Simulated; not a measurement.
Crystal: PrO₂, fluorite type, 3 atoms in the cell.

Computed with r²SCAN, all-electron LAPW, point nucleus.

k-mesh 11×11×11 Γ-centred; Fermi–Dirac smearing of 0.1 eV; no spin polarisation; no spin–orbit coupling.

The fit to the energies gives V₀ = 13.058 Å³/atom (a₀ = 5.391 Å), B₀ = 187 GPa, B₀′ = 4.37.

(1) What pressure does the program print at V = 13.404 Å³/atom, and how far above the lowest computed point (V = 13.006 Å³/atom) does the energy lie?

Results:

(1) -4.63 GPa and 5.00 meV/atom. All points:

```csv
V (Å³/atom),a (Å),E − E(min) (meV/atom),P (GPa)
12.210,5.2719,36.25,14.58
12.608,5.3286,9.56,7.11
13.006,5.3841,0.00,0.76
13.404,5.4385,5.00,-4.63
13.803,5.4918,22.35,-9.20
```

The open f shell is treated without spin here, so this is a model state and not the ground state. With an open f shell the self-consistent state may not be the lowest one.
